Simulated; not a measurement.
Write the native input for the program that does the following.

```yaml
Task: single point
Functional: PBE
Potentials_or_basis: built-in PAW
Cutoff: "420 eV (not typed: the program's choice for these potentials)"
k_mesh: 6 × 6 × 6
Occupations: fermi-dirac, width 0.05 eV
Spin: no spin polarisation
```

Crystal: RbGeN.

```
Rb Ge N
1.0
    -2.56020    2.53485    6.38172
     2.56020   -2.53485    6.38172
     2.56020    2.53485   -6.38172
Rb Ge N
2 2 2
Cartesian
  0.0000 0.0000 7.0249
  2.5602 0.0000 3.8340
  0.0000 0.0000 0.3821
  0.0000 2.5349 3.5730
  0.0000 0.0000 2.1134
  0.0000 2.5348 5.3042
```

The cell was built by a generator and needn't be a form met in nature.

The cell isn't the ideal one: strained by +1 %.

One way to write it, as run:

input.yaml

```yaml
crystal:
  lattice:
    - [-2.5601985, 2.53485, 6.38172]
    - [2.5601985, -2.53485, 6.38172]
    - [2.5601985, 2.53485, -6.38172]
  atoms:
    - { symbol: Rb, position: [0.55039, 0.55039, 0.0] }
    - { symbol: Rb, position: [0.30039, 0.80039, 0.5] }
    - { symbol: Ge, position: [0.02994, 0.02994, 0.0] }
    - { symbol: Ge, position: [0.77994, 0.27994, 0.5] }
    - { symbol: "N", position: [0.16558, 0.16558, 0.0] }
    - { symbol: "N", position: [0.91558, 0.41558, 0.5] }
hamiltonian:
  xc: pbe
  pseudopotentials: { kind: paw }
kpoints:
  mp_grid: { grid: [6, 6, 6] }
scf:
  occupations: { method: fermi_dirac, width: 0.05 }
output:
  forces: true
  stress: true
  eigenvalues: true
```

Potentials or basis: built-in PAW.

The run is started by

```console
$ dft run input.yaml --threads 2 --pin off --max-ram 5632MiB --backend cpu --events-out ev --progress --plain --runs-dir out
```

Results of the run:

```
Pressure               : -0.2 GPa
Largest force          : 0.032 eV/Å
Band gap on the k mesh : 1.47 eV, indirect (least direct gap 1.62 eV)
```

Run time: 11 s on 2 threads of Arm Neoverse V2 (shared host), peak memory 0.48 GiB.
